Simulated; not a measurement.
## AlHO2: Quadrupolar parameters

The cell is a Materials Project structure (computed, not necessarily an observed phase) whose atoms were relaxed with PBE, the cell held.

Space group Pnma (No. 62); a = 9.3871, b = 2.8380, c = 4.3860 Å.

```
site  Wyckoff  site symmetry       x       y       z
  Al       4c            .m.  0.3573  0.2500  0.4497
   H       4c            .m.  0.5931  0.2500  0.0855
  O9       4c            .m.  0.6962  0.2500  0.7997
 O13       4c            .m.  0.5553  0.2500  0.3027
```

One atom of each set is listed.

Method: Kohn–Sham DFT, PBEsol, plane waves and PAW, scalar-relativistic, 420 eV cutoff, Γ-centred 3×8×5 k-points, Fermi–Dirac smearing 0.02 eV.

C_Q = eQV_zz/h, which is 24.18 MHz for Q = 1 b and V_zz = 10²¹ V/m²; η = (V_xx − V_yy)/V_zz.

Al-27: I = 5/2, Q = 146.6 mb; H-2: I = 1, Q = 2.858 mb; ¹⁷O: I = 5/2, Q = -25.58 mb. Quadrupole moments are those of Pyykkö's year-2017 table.

Task: Which values are expected at the nuclei?

Result: 

| site | atoms | first shell | V_xx, V_yy, V_zz (10²¹ V/m²) | η | C_Q (MHz) |
| --- | --- | --- | --- | --- | --- |
| Al | 4 | 6 O at 1.86–1.97 Å | -0.11, -0.58, 0.69 | 0.68 | 2.45 |
| H | 4 | 1 O at 1.02 Å; also 1 O at 1.58 Å | -1.16, -1.21, 2.37 | 0.02 | 0.164 |
| O9 | 4 | 3 Al at 1.86–1.87 Å; also 3 H at 1.58–2.61 Å | 0.61, 2.07, -2.69 | 0.54 | 1.66 |
| O13 | 4 | 1 H at 1.02 Å, 3 Al at 1.97 Å; also 1 Al at 3.04 Å | -3.18, -4.14, 7.32 | 0.13 | -4.53 |

At H V_zz points along its bond to O (within 3°). At O9 V_zz stands upright on the plane through its three neighbours (within 5°). At O13 V_zz points along its shortest bond, to H (within 3°).

The largest force is 0.3 eV/Å, so the atoms aren't at the calculated equilibrium and relaxing them would move these values.

Hardware: 1 thread of Intel Xeon Platinum 8375C CPU @ 2.90GHz (Ice Lake) (x86_64; 16 cores open to the job, memory cap 2.5 GiB, no GPU), a shared host with a load of 0.5 a core. Wall time 9.6 s, CPU time 9.5 s, peak memory 0.49 GiB.
